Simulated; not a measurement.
LuTe: what a change of element does

Level of theory: DFT, PBE, scalar-relativistic, spin polarisation where moments were expected; plane waves to 420 eV with PAW datasets, Gaussian smearing of 0.05 eV.

LuTe was relaxed to zero pressure in the zincblende structure, built from a prototype.

The structure is cubic, space group F-43m (No. 216). The conventional cell has a = 6.727 Å, b = 6.727 Å, c = 6.727 Å, α = 90.00°, β = 90.00°, γ = 90.00°. Around Lu (site symmetry -43m) lie 4 Te at 2.91 Å. Te (site symmetry -43m) has 4 Lu at 2.91 Å as nearest neighbours. Neighbours are those within 15 % of a site's shortest distance, so a longer bond may be listed from one end only.

Results for LuTe: a (Å) 6.727, V (Å³/atom) 38.05, shortest unlike bond (Å) 2.91, gap (eV) metal, B0 (GPa) 41, E_f (eV/atom) -0.68.

Question: All Te is replaced by P and the cell relaxed again in the same space group. What comes out?

Answer: LuP: a (Å) 6.161, V (Å³/atom) 29.23, shortest unlike bond (Å) 2.67, gap (eV) 1.69, B0 (GPa) 59, E_f (eV/atom) -1.05.

The volume changes by −23.2 %, or −8.4 % in mean length, and the shortest unlike bond by -0.24 Å. The bulk modulus goes from 41.4 to 59.0 GPa. The formation energy moves by -0.37 eV/atom, so LuP is the more strongly bound against its own elements.

Whether LuTe and LuP form in this structure isn't claimed. The heavy elements are treated without spin–orbit coupling. Gaps are (generalised) Kohn–Sham gaps. E_f is the formation energy from the elements run alike, at 0 K, without zero-point energy or dispersion between the molecules, chains or layers of the solid elements; it is good to about 0.01 eV/atom as a calculation.

All runs used the PAW datasets of the set soft_2.

Cost: 16 of the runs behind this (PBE single point; inputs of 2 atoms) took 3.2 to 34 s of wall time each (median 6.1 s), on 2 threads of Arm Neoverse V1 or Arm Neoverse V2. Launch command: `dft run input.yaml --threads 2 --pin off --max-ram 2662MiB --backend cpu --events-out ev --progress --plain --runs-dir out`. The hosts were shared with other jobs. The program was a development build.
